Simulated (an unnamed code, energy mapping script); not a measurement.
# VAs in the zinc-blende structure: energy mapping under PBE+U with a computed U

Wanted: the magnetic order of VAs in the zinc-blende structure, its couplings and an estimate of its ordering temperature, by PBE+U with a computed U.

Calculated with the unnamed code; PBE with U on V d by linear response, ortho-atomic projectors; plane waves, U on orthogonalised atomic orbitals unless named otherwise, collinear spin, no spin–orbit coupling.

## Step 1: Set-up

It takes space group F-43m (No. 216, cubic). The conventional cell has a = 5.851 Å, b = 5.851 Å, c = 5.851 Å, α = 90.00°, β = 90.00°, γ = 90.00°. V has 4 As at 2.53 Å nearest. Nearest to As lie 4 V at 2.53 Å. zincblende prototype, lattice guessed from radii. Farther neighbours are not listed.

This cell was built for the study (zincblende prototype, lattice guessed from radii), not taken from an experiment; the compound need not form in this structure.

The cell was relaxed beforehand in the unnamed code under PBE with U = 3.2 eV on V d, ortho-atomic projectors, from parallel moments.

With a computed U no number in the result is fitted to experiment, though U carries the errors of its own one-shot run.

## Step 2: The Hubbard U from the response of the shell

A small shift of the shell's potential moves charge, once with all else frozen (χ₀) and once with the crystal screening it (χ); U is the difference of their inverses, taken as matrices. The response is summed over a mesh of wavevectors, so that a shifted site feels less of its own images.

Input file input.yaml:

```yaml
crystal:
  lattice:
    - [0.0, -2.925715122, -2.925715122]
    - [-2.925715122, 0.0, -2.925715122]
    - [2.925715122, 2.925715122, -5.851430244]
  atoms:
    - { symbol: V, position: [0.5, 0.5, 0.5], spin: 1.5 }
    - { symbol: V, position: [0.0, 0.0, 0.0], spin: -1.5 }
    - { symbol: As, position: [0.125, 0.125, 0.625] }
    - { symbol: As, position: [0.625, 0.625, 0.125] }
magnetization:
  spin_polarized: true
kpoints:
  mp_grid: { grid: [8, 8, 8] }
hamiltonian:
  xc: pbe
  hubbard:
    sites: [{ species: V, l: d, u_eff: linear-response }]
    projectors: ortho-atomic
    lr: { qmesh: [2, 2, 2], qmesh_shift: [0.5, 0.5, 0.5] }
scf:
  occupations: { method: fermi_dirac, width: 0.1 }
output:
  eigenvalues: true
```

On the command line:

```console
dft run input.yaml --threads 4 --pin off --max-ram 8192MiB --backend cpu --events-out ev --progress --plain --runs-dir out
```

Numbers of over 12 decimals in the logs are rounded to 6 here.

The program printed:

```text
Engine: dft, aarch64-unknown-linux-gnu
Pseudopotentials: kind: paw
Pseudopotential: V, paw, valence charge 13, recommended cutoff 420 eV (normal), V.paw
Pseudopotential: As, paw, valence charge 15, recommended cutoff 420 eV (normal), As.paw
Functional definition: PBE
  parameter kappa = 0.804
  parameter beta = 0.066725
  exchange = pbe_x(kappa = kappa, mu = beta*pi^2/3)
  correlation = pbe_c(beta = beta)
davidson cushion auto → off  (block headroom 8 ≥ Hubbard manifold empty extent 7; pin scf.eigensolver.cushion to override)
LR-U cycle 1: input U_eff = [0.000, 0.000] eV
Crystal: 4 atoms, lattice volume = 100.174 Å³
Basis set: ecut = 420 eV, 1919 PW (Γ)
Bands: 36, of which v1, the nominal top of the filled ones, is band 28 counted from 1 (27 counted from 0)
Symmetry: 6 space group operations
Space group: R3m (ITA 160), of the structure as read, at distance tolerance 4.6e-5 Å
Magnetic group: BNS 160.68 (UNI 1298), of the structure as read, at distance tolerance 4.6e-5 Å
k-points: 65 of 512 (time reversal used)
Non-local potential: V, projectors of the file, l = 0: 3, l = 1: 2, l = 2: 3, l = 3: 1
Non-local potential: As, projectors of the file, l = 0: 2, l = 1: 2, l = 2: 3, l = 3: 1
PAW form: soft (Blöchl's): semilocal exchange-correlation on the pseudo side does not see the compensation charge
PAW one-centre angular grid: V, 590 points (default); XC on 64 Gauss nodes
PAW one-centre angular grid: As, 590 points (default); XC on 64 Gauss nodes
Initial density: superposition of atomic densities (chi_scale 0.1, normalization cell)
Starting moments: Σ|m| = 3 μB on 2 of 4 sites
Starting magnetic order: antiferromagnet; a translation exchanges its spin sublattices: spin-degenerate at every k-point
Initial wavefunctions: pseudopotential atomic-orbital guess
Functional: x = pbe(κ = 0.804, μ = 0.219515), c = pbe(β = 0.066725)
iter 1 solved again at ethr=2.11e-3 eV; its pass at ethr=1.00e-1 eV (dr2=1.18e0 eV) is discarded
SCF iter   1: F=—  HF=-15535.970043 eV  |F-HF|=—  |Δ(HF+E_count)|=         —  Δρ=1.88e-2 (↑1.88e-2 ↓1.88e-2)  dr2=1.21e0  dr2_m=1.01e-1  M=0.000 μB ∫|m|=3.563 μB  β_m=1.00  ethr=2.11e-3  ⟨swp⟩=5.1  Hψ=12117  notcnv=0
preconditioner: auto → Kerker (q_TF=auto, 2.476 Å⁻¹)  [metal: Δε(μ)=0.002 eV  Ē_g=5.153 eV  σ=0.100 eV  W_gap=0.01  n_scr=28 (ndim 8)  ℏωp=16.6 eV  f_vac=0.000  D(μ)=7.47/eV (n_scr^D=90)]
spin=Collinear: Kerker preconditioning applied to the charge; magnetization (m = ρ↑ − ρ↓) channel mixes plain (no charge-response kernel on spin).
SCF iter   2: F=—  HF=-15536.146594 eV  |F-HF|=—  |Δ(HF+E_count)|=   1.77e-1  Δρ=1.48e-2 (↑1.48e-2 ↓1.48e-2)  dr2=7.41e-1  dr2_m=6.44e-2  M=0.000 μB ∫|m|=4.075 μB  β_m=1.00  ethr=2.11e-3  ⟨swp⟩=2.3  Hψ=4699  notcnv=0
SCF iter   3: F=—  HF=-15536.126571 eV  |F-HF|=—  |Δ(HF+E_count)|=   2.00e-2  Δρ=9.55e-3 (↑9.55e-3 ↓9.55e-3)  dr2=4.46e-1  dr2_m=8.24e-3  M=0.000 μB ∫|m|=4.247 μB  β_m=1.00  ethr=1.32e-3  ⟨swp⟩=2.0  Hψ=4680  notcnv=0
SCF iter   4: F=—  HF=-15536.069244 eV  |F-HF|=—  |Δ(HF+E_count)|=   5.73e-2  Δρ=4.58e-3 (↑4.58e-3 ↓4.58e-3)  dr2=4.92e-2  dr2_m=1.80e-3  M=0.000 μB ∫|m|=4.250 μB  β_m=0.30  ethr=7.97e-4  ⟨swp⟩=4.1  Hψ=5963  notcnv=0
SCF iter   5: F=—  HF=-15536.104519 eV  |F-HF|=—  |Δ(HF+E_count)|=   3.53e-2  Δρ=2.21e-3 (↑2.21e-3 ↓2.21e-3)  dr2=1.58e-2  dr2_m=7.85e-4  M=0.000 μB ∫|m|=4.313 μB  β_m=1.00  ethr=8.79e-5  ⟨swp⟩=3.8  Hψ=5149  notcnv=0
SCF iter   6: F=—  HF=-15536.132492 eV  |F-HF|=—  |Δ(HF+E_count)|=   2.80e-2  Δρ=1.71e-3 (↑1.71e-3 ↓1.71e-3)  dr2=8.14e-3  dr2_m=8.24e-4  M=0.000 μB ∫|m|=4.363 μB  β_m=1.00  ethr=2.83e-5  ⟨swp⟩=3.2  Hψ=5582  notcnv=0
SCF iter   7: F=—  HF=-15536.139520 eV  |F-HF|=—  |Δ(HF+E_count)|=   7.03e-3  Δρ=7.90e-4 (↑7.90e-4 ↓7.90e-4)  dr2=1.07e-3  dr2_m=3.52e-5  M=0.000 μB ∫|m|=4.367 μB  β_m=1.00  ethr=1.45e-5  ⟨swp⟩=3.0  Hψ=4445  notcnv=0
[...]
NSCF: frozen V_eff on 576 k-points
DFPT response loops at q = (0.25, 0.25, 0.25) (fractional): mixed as the last ones told, above
NSCF: frozen V_eff on 576 k-points
DFPT response loops at q = (0.25, 0.25, -0.25) (fractional): mixed as the last ones told, above
LR-U cycle 1: largest |computed − input| of the U and V asked for = 4.7251 eV
LR-U result after 1 cycle(s), on the 2×2×2 q mesh at shift [0.5, 0.5, 0.5]:
  orbit [0]: n₀ = 3.7298, χ₀ = -2.4155 eV⁻¹, χ = -0.1946 eV⁻¹, U = 4.725 eV, projected Ū = 4.725 eV over the magnetic orbit of site 0 (written back: yes)
  orbit [1]: n₀ = 3.7298, χ₀ = -2.4155 eV⁻¹, χ = -0.1946 eV⁻¹, U = 4.725 eV, projected Ū = 4.725 eV over the magnetic orbit of site 0 (written back: yes)
  q = [0.2500, 0.2500, 0.2500], weight 0.2500: sites [0] shifted on 288 pairs of k-points with 36 bands, 13 passes, the loops' stops and last bands leave some 9.8e-5 eV⁻¹ in χ
  q = [0.2500, 0.2500, -0.2500], weight 0.2500: sites [0] shifted on 288 pairs of k-points with 36 bands, 12 passes, the loops' stops and last bands leave some 1.9e-4 eV⁻¹ in χ
  q = [0.2500, -0.2500, 0.2500], weight 0.5000: sites [0] shifted on 512 pairs of k-points with 36 bands, 11 passes, the loops' stops and last bands leave some 1.2e-4 eV⁻¹ in χ
[...]
spin=Collinear: Kerker preconditioning applied to the charge; magnetization (m = ρ↑ − ρ↓) channel mixes plain (no charge-response kernel on spin).
[...]
spin-set hold released at iteration 13 (site moments contracting): the magnetisation degrees of freedom join the quasi-Newton model from the next iteration; the mixer history was flushed
[...]
SCF 2 converged in 26 iterations: F = -15530.030091 eV  dr2 = 1.74e-8
Symmetry: 2 space group operations
k-points: 150 of 512 (time reversal used)
[...]
Starting moments: Σ|m| = 3 μB on 2 of 4 sites; this step starts from the density that it was given
[...]
the translation (0.5, 0.5, 0.5) carries every atom to within crystal.symmetry.tolerance of an atom of its element with the starting moment reversed, but both spin channels are solved: the run starts from a saved state that isn't shown to keep it, or this solve from the single point that its walk made first
[...]
spin=Collinear: Resta preconditioning applied to the charge; magnetization (m = ρ↑ − ρ↓) channel mixes plain (no charge-response kernel on spin).
[...]
SCF 3 converged in 4 iterations: F = -15530.030091 eV  dr2 = 1.68e-9
SCF converged after 26 iterations
Magnetization: 0.0000 μB (28.0000 up, 28.0000 down)
Absolute magnetization: 5.7742 μB (∫|ρ↑−ρ↓|, with the PAW one-centre terms)
Spin contamination: 2.7138 ħ² per cell (⟨S²⟩ above its minimum at these occupations)
Per-site moments (μB) at R_I (Å): [(2.297817, 1.045169), (-2.297817, 1.045169), (-0.088785, 1.045169), (0.088785, 1.045169)]
Free energy (F): -15530.030091 eV
Harris-Foulkes:  -15530.030091 eV  (|F-HF|=5.67e-9)
Internal energy: -15530.014467 eV  (E = F + TS)
E sigma→0 (E₀):  -15530.022279 eV
Entropy (-TS):   -0.015624 eV (-3.906 meV/atom)
Fermi energy:    7.427786 eV
--- Per-component energies (eV) ---
  E_band       = -1046.306166
  E_kinetic    = 870.604610
  E_local      = -6836.854938  (includes V_loc(G=0)·N_el)
  E_nonlocal   = -1423.400822
  E_hartree    = 3384.819774
  E_xc         = -414.497504
  E_vxc        = -482.461268  (∫ρ·V_xc dr)
  E_hubbard    = 4.820831  (on-site DFT+U / exact-exchange correction)
  E_vhub       = -6.836146  (the Hubbard potential's part of the band-sum identity)
  E_paw        = -5900.441044  (= ΣΔE_a)
  E_vpaw       = 62.996200  (= ΣTr[D̂ρ^β])
  E_aug_tail   = 0.000568  (compensation charges beyond the density's cutoff)
  E_ewald      = -5215.065941
  E_smearing   = -0.015624  (= −TS)
  E_closure    = -0.000000  (closes the sum)
  Σ components = -15530.030091   (vs F -15530.030091, Δ=0.00e0)
--- Band table (eV; the first three rows and the last of 130) ---
  k-point 0 ↑: bands = [... 24 lower, 6.2851, 6.2851, 7.1043, 7.1043, 8.9627, 10.6480, 10.6480, 10.7793, ... 4 higher]
  k-point 1 ↑: bands = [... 24 lower, 6.2915, 6.2915, 7.0893, 7.0893, 8.8890, 10.6557, 10.6557, 10.9347, ... 4 higher]
  k-point 2 ↑: bands = [... 24 lower, 6.3081, 6.3081, 7.0524, 7.0524, 8.7505, 10.6729, 10.6729, 11.2843, ... 4 higher]
  k-point 64 ↓: bands = [... 24 lower, 5.5630, 5.9428, 6.3463, 7.0334, 7.9321, 8.4044, 9.1434, 10.1820, ... 4 higher]
Occupation matrices written to <dir>
```

It took 12 min on 4 threads of Arm Neoverse V2, shared host; peak memory 5.4 GiB.

In the SCF lines HF is the Harris–Foulkes energy and dr2 the Hartree energy of the density residual, in eV; the loop may stop once dr2 is under the threshold and the program's other checks hold. Hψ counts applications of the Hamiltonian.

The response of each shell:

```
site  electrons  χ₀ (1/eV)  χ (1/eV)  U (eV)
  V1      3.730     -2.416   -0.1946    4.73
  V2      3.730     -2.416   -0.1946    4.73
```

For V1 the on-site elements alone give 1/χ₀ − 1/χ = 4.73 eV, the inverses of the full matrices 4.73 eV, and the program reports 4.73 eV. The state, moments and gap printed next belong to the closing SCF at this U.

The mean over each element's sites is typed into the runs below, where the first set of runs used U = 3.2 eV on V d, ortho-atomic projectors.

## Step 3: One set of occupation matrices for all orders

A corrected shell can settle in several orbital fillings. One parallel run, with an occupation width a fifth wider than the orders use, therefore is to supply the occupation matrices. All orders start from them.

Input file input.yaml:

```yaml
crystal:
  lattice:
    - [0.0, 2.925715122, 2.925715122]
    - [2.925715122, 0.0, 2.925715122]
    - [2.925715122, 2.925715122, 0.0]
  atoms:
    - { symbol: V, position: [0.0, 0.0, 0.0], spin: 1.5 }
    - { symbol: As, position: [0.25, 0.25, 0.25] }
magnetization:
  spin_polarized: true
kpoints:
  mp_grid: { grid: [11, 11, 11] }
hamiltonian:
  xc: pbe
  hubbard:
    sites: [{ species: V, l: d, u_eff: 4.73 }]
    projectors: ortho-atomic
scf:
  occupations: { method: fermi_dirac, width: 0.12 }
output:
  eigenvalues: true
```

The program printed:

```text
[...]
Crystal: 2 atoms, lattice volume = 50.087 Å³
Basis set: ecut = 420 eV, 941 PW (Γ)
Bands: 19, of which v1, the nominal top of the filled ones, is band 14 counted from 1 (13 counted from 0)
Symmetry: 24 space group operations
[...]
k-points: 56 of 1331 (time reversal used)
[...]
Starting moments: Σ|m| = 1.5 μB on 1 of 2 sites
[...]
SCF iter   1: F=—  HF=-7763.760485 eV  |F-HF|=—  |Δ(HF+E_count)|=         —  Δρ=4.10e-2 (↑1.93e-2 ↓4.10e-2)  dr2=1.47e0  dr2_m=2.39e-1  M=2.000 μB ∫|m|=2.398 μB  β_m=1.00  ethr=3.10e-3  ⟨swp⟩=4.0  Hψ=8357  notcnv=0
[...]
SCF iter  21: F=-7765.005475 eV  HF=-7765.005475 eV  |F-HF|=2.28e-9  |Δ(HF+E_count)|=   2.22e-8  Δρ=1.01e-6 (↑9.58e-7 ↓1.01e-6)  dr2=2.88e-9  dr2_m=1.55e-10  M=2.033 μB ∫|m|=2.778 μB  ethr=3.57e-10  ⟨swp⟩=2.7  Hψ=5277  notcnv=0
SCF 1 converged in 21 iterations: F = -7765.005475 eV  dr2 = 2.88e-9
[...]
Symmetry: 4 space group operations
k-points: 186 of 1331 (time reversal used)
[...]
SCF 2 converged in 4 iterations: F = -7765.005475 eV  dr2 = 3.38e-9
an SCF along what the orbitals of the run's state read of its open shells (or to have them read: on a GPU, or by another smearing), with 20 of the crystal's symmetry operations given up (186 k-points in place of 56), reached no lower state that the run goes on to. This is no proof of a minimum
SCF converged after 21 iterations
Magnetization: 2.0331 μB (15.0165 up, 12.9835 down)
Absolute magnetization: 2.7705 μB (∫|ρ↑−ρ↓|, with the PAW one-centre terms)
[...]
Per-site moments (μB) at R_I (Å): [(2.138235, 1.045169), (-0.227172, 1.045169)]
Free energy (F): -7765.005475 eV
[...]
Internal energy: -7764.985740 eV  (E = F + TS)
E sigma→0 (E₀):  -7764.995608 eV
Entropy (-TS):   -0.019735 eV (-9.867 meV/atom)
Fermi energy:    7.222603 eV
[...]
--- Band table (eV; the first three rows and the last of 112) ---
  k-point 0 ↑: bands = [... 10 lower, 4.3214, 4.3214, 5.7754, 5.7754, 5.7754, 10.7300, 11.7748, 11.7748, ... 1 higher]
  k-point 1 ↑: bands = [... 10 lower, 4.3019, 4.3019, 5.6247, 5.8175, 5.8175, 10.5516, 11.6200, 11.6200, ... 1 higher]
  k-point 2 ↑: bands = [... 10 lower, 4.2478, 4.2478, 5.2450, 5.9411, 5.9411, 9.9069, 11.2528, 11.2528, ... 1 higher]
  k-point 55 ↓: bands = [... 10 lower, 5.1417, 5.3571, 6.2786, 9.4287, 10.4229, 10.9279, 11.6676, 12.2123, ... 1 higher]
Occupation matrices written to <dir>
```

Wall time 21 s (4 threads); peak memory 1.2 GiB.

Numbers from this step:

- final state: ferromagnetic
- electrons in the corrected shells: 3.462 e
- largest moment: 2.138 μB

## Step 4: Run 1 (parallel; cell A, 4 atoms)

Each cell gets its own parallel run on the same mesh, so that most of the mesh error cancels in the differences.

Input file input.yaml:

```yaml
crystal:
  lattice:
    - [0.0, -2.925715122, -2.925715122]
    - [-2.925715122, 0.0, -2.925715122]
    - [2.925715122, 2.925715122, -5.851430244]
  atoms:
    - { symbol: V, position: [0.5, 0.5, 0.5], spin: 1.5 }
    - { symbol: V, position: [0.0, 0.0, 0.0], spin: 1.5 }
    - { symbol: As, position: [0.125, 0.125, 0.625] }
    - { symbol: As, position: [0.625, 0.625, 0.125] }
magnetization:
  spin_polarized: true
kpoints:
  mp_grid: { grid: [11, 11, 11] }
hamiltonian:
  xc: pbe
  hubbard:
    sites:
      - { species: V, l: d, u_eff: 4.73 }
      - { site: 0, l: d, u_eff: 4.73, starting_ns: [{ spin: up, occupation_matrix: v1_major }, { spin: down, occupation_matrix: v1_minor }] }
      - { site: 1, l: d, u_eff: 4.73, starting_ns: [{ spin: up, occupation_matrix: v1_major }, { spin: down, occupation_matrix: v1_minor }] }
    projectors: ortho-atomic
    occupation_matrices:
      v1_major:
        matrix:
          - [0.979, 0.0, 0.0, 0.0, 0.0]
          - [0.0, 0.347, 0.0, 0.0, 0.0]
          - [0.0, 0.0, 0.347, 0.0, 0.0]
          - [0.0, 0.0, 0.0, 0.979, 0.0]
          - [0.0, 0.0, 0.0, 0.0, 0.347]
      v1_minor:
        matrix:
          - [0.038, 0.0, 0.0, 0.0, 0.0]
          - [0.0, 0.128, 0.0, 0.0, 0.0]
          - [0.0, 0.0, 0.128, 0.0, 0.0]
          - [0.0, 0.0, 0.0, 0.038, 0.0]
          - [0.0, 0.0, 0.0, 0.0, 0.128]
scf:
  occupations: { method: fermi_dirac, width: 0.1 }
output:
  eigenvalues: true
```

The program printed:

```text
[...]
Crystal: 4 atoms, lattice volume = 100.174 Å³
Basis set: ecut = 420 eV, 1919 PW (Γ)
Bands: 36, of which v1, the nominal top of the filled ones, is band 28 counted from 1 (27 counted from 0)
Symmetry: 12 space group operations
[...]
k-points: 146 of 1331 (time reversal used)
[...]
Starting moments: Σ|m| = 3 μB on 2 of 4 sites
[...]
SCF iter   1: F=—  HF=-15529.439515 eV  |F-HF|=—  |Δ(HF+E_count)|=         —  Δρ=4.23e-2 (↑4.12e-2 ↓4.23e-2)  dr2=3.43e0  dr2_m=8.88e-1  M=4.001 μB ∫|m|=4.711 μB  β_m=1.00  ethr=3.10e-3  ⟨swp⟩=5.8  Hψ=35801  notcnv=0
[...]
SCF iter  10: F=—  HF=-15530.003328 eV  |F-HF|=—  |Δ(HF+E_count)|=   2.42e-3  Δρ=7.93e-5 (↑7.93e-5 ↓3.65e-5)  dr2=7.53e-6  dr2_m=1.48e-6  M=4.034 μB ∫|m|=5.528 μB  β_m=0.30  ethr=4.20e-8  ⟨swp⟩=2.0  Hψ=18310  notcnv=0  defer=395
[...]
spin-set hold released at iteration 10 (settled: charge residual and site-moment steps within their bounds): the magnetisation degrees of freedom join the quasi-Newton model from the next iteration; the mixer history was flushed
SCF iter  11: F=—  HF=-15530.004593 eV  |F-HF|=—  |Δ(HF+E_count)|=   1.27e-3  Δρ=1.05e-4 (↑1.05e-4 ↓3.50e-5)  dr2=9.15e-6  dr2_m=3.41e-6  M=4.034 μB ∫|m|=5.529 μB  β_m=0.65  ethr=1.34e-8  ⟨swp⟩=2.0  Hψ=18293  notcnv=0  defer=395
[...]
SCF iter  16: F=-15530.005852 eV  HF=-15530.005852 eV  |F-HF|=5.28e-8  |Δ(HF+E_count)|=   5.41e-8  Δρ=5.51e-6 (↑5.51e-6 ↓1.04e-6)  dr2=4.65e-8  dr2_m=7.29e-9  M=4.035 μB ∫|m|=5.533 μB  ethr=1.79e-10  ⟨swp⟩=1.0  Hψ=27759  notcnv=0
SCF 1 converged in 16 iterations: F = -15530.005852 eV  dr2 = 4.65e-8
[...]
SCF converged after 16 iterations
Magnetization: 4.0348 μB (30.0174 up, 25.9826 down)
Absolute magnetization: 5.5178 μB (∫|ρ↑−ρ↓|, with the PAW one-centre terms)
[...]
Per-site moments (μB) at R_I (Å): [(2.128804, 1.045169), (2.128804, 1.045169), (-0.227782, 1.045169), (-0.227782, 1.045169)]
Free energy (F): -15530.005852 eV
[...]
Internal energy: -15529.987264 eV  (E = F + TS)
E sigma→0 (E₀):  -15529.996558 eV
Entropy (-TS):   -0.018588 eV (-4.647 meV/atom)
Fermi energy:    7.205550 eV
[...]
--- Specified on-site occupations, and those of the state reported ---
  electrons in the specified blocks: 6.9180 specified, 6.9167 found
  site 0 (l=d) ↑: largest change of an orbital's occupation 0.0028; electrons 2.9990 specified, 2.9915 found; spectral distance 0.0048
[...]
site 1 (l=d) ↓: largest change of an orbital's occupation 0.0020; electrons 0.4600 specified, 0.4669 found; spectral distance 0.0035
[...]
--- Band table (eV; the first three rows and the last of 292) ---
  k-point 0 ↑: bands = [... 24 lower, 4.3107, 5.7855, 5.7855, 5.7856, 6.4984, 6.4984, 8.1182, 10.1678, ... 4 higher]
  k-point 1 ↑: bands = [... 24 lower, 4.3059, 5.7464, 5.7960, 5.7960, 6.4786, 6.4786, 8.1609, 10.2002, ... 4 higher]
  k-point 2 ↑: bands = [... 24 lower, 4.2915, 5.6345, 5.8274, 5.8274, 6.4228, 6.4228, 8.2882, 10.2934, ... 4 higher]
  k-point 145 ↓: bands = [... 24 lower, 6.6473, 6.6743, 9.4676, 9.8036, 10.5948, 10.6380, 10.7110, 10.9382, ... 4 higher]
Occupation matrices written to <dir>
```

The job ended after 38 s (4 threads; peak memory 1.1 GiB; 2.5 min of CPU time).

Spin moment in the sphere by atom:

```
atom  spin moment in the sphere (μB)
  V1                            2.13
  V2                            2.13
 As3                           -0.23
 As4                           -0.23
```

The run ends ferromagnetic.

[end of part 1 of 3]

[Logs and program files are shortened in this print: banners, set-up blocks, solver, clock and traceback lines can be left out without a mark of their own.]

[Logs are printed without paths, hosts, clocks, repeated set-up lines and the standing remarks that a program may print on its own settings, such as how far it seeks lower states.]

[Hosts, paths, dates, database ids (printed as entryN), source tags and the programs' standing remarks are cut or masked in the printed files.]

[Where a cell is said to come from a database of computed structures, the database is the Materials Project.]
